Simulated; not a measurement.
# Cd: the change of pressure with volume per atom

All results are calculated (development build). Equation of state of a cubic crystal from periodic Kohn-Sham density functional theory without spin; pressure of the converged LAPW basis.

Cell of the first row (space group Fm-3m, No. 225):
```
cell vectors (Å)
   0.0000     2.1906     2.1906
   2.1906     0.0000     2.1906
   2.1906     2.1906     0.0000
atoms (fractions of the cell vectors)
Cd  0.00000  0.00000  0.00000
```

Settings of every row: formula Cd; structure type fcc; functional r2SCAN; spin treatment none; k mesh 13x13x13; occupation method fermi-dirac; occupation width 0.1 eV; datasets all-electron LAPW; dirac inner shells no; nucleus point.

Limits: a cubic model structure, not a phase known at ambient conditions.

| row | volume per atom (Å³) | pressure (GPa) | energy above lowest point (meV/atom) |
| --- | --- | --- | --- |
| 1 | 21.023 | 1.88 | 3.91 |
| 2 | 21.709 | ? | ? |
| 3 | 22.394 | -1.488 | 3.27 |
| 4 | 23.079 | -2.693 | 12.32 |
| 5 | 23.765 | -3.657 | 25.98 |

Question: what pressure should row 2 give?

Worked fit of pressure. Take u = (V_r/V)^(2/3) − 1 with V_r = 22.736 Å³ an atom, which is twice the finite (Eulerian) strain; such expansions in the strain, on which the Birch-Murnaghan equation of state is built, carry the rest volume and the bulk modulus. The shown rows have u = 0.05361, 0.01016, -0.00993, -0.02908. Least squares give pressure = −2.1252 + 60.374 × u + 267.2 × u² GPa; a straight line predicts inner rows, each left out in turn, worse (root mean square 0.28 against 0.011 GPa). The rows lie off it by 0.001, -0.004, 0.005, -0.002 (root mean square 0.0034 GPa). The pressure vanishes at u = 0.0310, or V = 21.72 Å³ an atom, and there the bulk modulus at fixed shape and fractions is B = −V dP/dV = (2/3)(1 + u) dP/du = 52.9 GPa. The withheld row has u = 0.03129, so the fit gives −2.1252 + 60.374 × (0.03129) + 267.2 × (0.03129)² = 0.026 GPa.

The calculation gave 0.014 GPa. The fit lies 0.012 GPa (86 % of the value, 0.22 % of the column's range) above it; its largest miss of a shown row is 0.005 GPa.

The other values of row 2: energy above lowest point 0 meV/atom.
